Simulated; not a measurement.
**Formation energy of CrB-type SrPb**

The computed numbers are results of PBE, scalar-relativistic (no spin polarisation) in a plane-wave PAW code at 420 eV, 8×8×8 k-mesh, Gaussian smearing of 0.05 eV; PAW files: the program's generated set soft_2.

The start was a prototype's sites filled with these elements; the Crystallography Open Database holds the compound in this structure.

The structure is orthorhombic, space group Cmcm (No. 63). The conventional cell has a = 5.123 Å, b = 12.403 Å, c = 4.711 Å, α = 90.00°, β = 90.00°, γ = 90.00°. Sr (site symmetry m2m) is surrounded by 7 Pb at 3.50 to 3.72 Å. Pb (site symmetry m2m) is surrounded by 2 Pb at 3.15 Å and 5 Sr at 3.50 to 3.53 Å. (Shells end 15 % past the nearest neighbour.)

The elements were computed in their standard states with the same datasets, cutoff and functional. Total energies depend on the potentials used, so only differences within one code and one set of settings carry meaning.

Energy of the relaxed cell (4 atoms, smearing extrapolated to zero): -30903.470 eV. Elements, in eV/atom: Sr -3544.220, Pb -11906.418.

Question: What is the formation energy?

Answer: [-30903.470 − (2 × -3544.220 + 2 × -11906.418)] / 4 = -0.55 eV/atom, or -53 kJ per mole of atoms.

The value is for 0 K, without zero-point energy. A negative value shows stability against the elements alone, not against other compounds or structures.

These numbers lack spin–orbit coupling. The relaxed cell is 5 % larger in volume than the cell of this structure in the Crystallography Open Database (35.66 Å³/atom, 1967).

The PBE single point behind this (4 atoms in its input) took 60 s (wall time) on 2 threads of Intel Xeon 6975P-C (Granite Rapids), with a peak memory of 1.3 GiB. Command: `dft run input.yaml --threads 2 --pin off --max-ram 2662MiB --backend cpu --events-out ev --progress --plain --runs-dir out`. The host was shared with other jobs. The program was a development build.
